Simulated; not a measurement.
## From formation energies to a reaction energy: SiRu2

Computed with an electronic-structure code, DFT PBE, scalar-relativistic, plane waves, PAW. All cells share a 420 eV cutoff and Γ-centred k meshes spaced at most about 0.3 Å⁻¹ (about 0.25 or finer for metals, 2π included). No spin polarisation.

Energies over the elements count from the elements' standard structures at the same level, with no fitted energy shifts.

All energies are static (0 K, no zero-point motion).

A trial structure of SiRu2 (reached from: a cell proposed by chemical analogy; relaxed: space group Pnma (No. 62), a = 5.303 Å, b = 4.030 Å, c = 7.443 Å) has a formation energy of -0.386 eV/atom. At its composition the lowest mixture among the elements and 5 reference phases computed alike (others may be missing) consists of these:

| phase | source | ΔE_f (eV/atom) |
| --- | --- | --- |
| Ru (solid) | element | 0.000 |
| SiRu (P2_13) | Materials Project | -0.633 |

Problem. Write the balanced decomposition and find its energy per atom, per formula unit and per mole of formula units.

Solution. Balancing Si and Ru gives SiRu2 → Ru + SiRu. The left side holds 3 atoms, and the products take 1/3 (Ru) and 2/3 (SiRu) of them. The mixture therefore lies at 1/3 × (0.000) + 2/3 × (-0.633) = -0.422 eV/atom. The reaction energy is -0.422 − (-0.386) = -0.036 eV/atom. Times 3 atoms that is -0.108 eV per SiRu2, and times 96.485 it is -10 kJ per mole of SiRu2. Decomposition is downhill, so the trial structure is unstable against this mixture.
